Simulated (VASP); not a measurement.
A run of VASP 6.6.1 is set up as follows.

File INCAR:

```
SYSTEM = CeO
  PREC = Accurate
  ENCUT = 520
  EDIFF = 1E-6
  ISMEAR = 0
  SIGMA = 0.05
  LREAL = .FALSE.
  LASPH = .TRUE.
  NELM = 150
  ALGO = Normal
  ISIF = 2
  LWAVE = .FALSE.
  LCHARG = .FALSE.
  ISPIN = 2
  MAGMOM = 1 0
  LORBIT = 11
  NUPDOWN = 4
  LMAXMIX = 6
  LDAU = .TRUE.
  LDAUTYPE = 2
  LDAUL = 3 -1
  LDAUU = 2 0
  LDAUJ = 0 0
  LDAUPRINT = 1
  GGA = CA
```

KPOINTS

```
regular mesh
0
G
  7 7 7
  0 0 0
```

Contents of POSCAR:

```
CeO
1.0
    2.8880971600      0.0000000000      0.0000000000
    0.0000000000      2.8880971600      0.0000000000
    0.0000000000      0.0000000000      2.8880971600
Ce O
1 1
Direct
    0.0000000000      0.0000000000      0.0000000000
    0.5000000000      0.5000000000      0.5000000000
```

Potentials or basis: VASP PAW LDA potentials, release 64 (Ce, O).

Launch:

```console
$ cat potpaw_LDA.64/Ce/POTCAR potpaw_LDA.64/O/POTCAR > POTCAR
$ mpirun -np 1 vasp_std > vasp.out
```

Problem. Predict the pressure.

Solution. 67.1 GPa.

Eigenvalues of the final occupation matrices:
```tsv
site	spin	trace	eigenvalues
site 1 f	1	1.60	0.04 0.17 0.17 0.17 0.35 0.35 0.35
site 1 f	2	0.06	0.01 0.01 0.01 0.01 0.01 0.01 0.02
```

Caveat: the magnetic or orbital state may not be the lowest; the moment is held away from its start; the pressure on the cell as given is tens of GPa; spin-orbit coupling is left out, which moves the levels of the heavy elements; the total moment is fixed, so each spin has its own Fermi level. The state reached can hang on the start; a lower one may exist.

Cost: the LDA+U single point behind this (2 atoms in its input) took 10 s on one MPI rank of AMD EPYC 9R45 (Zen 5). The host was shared with other jobs.
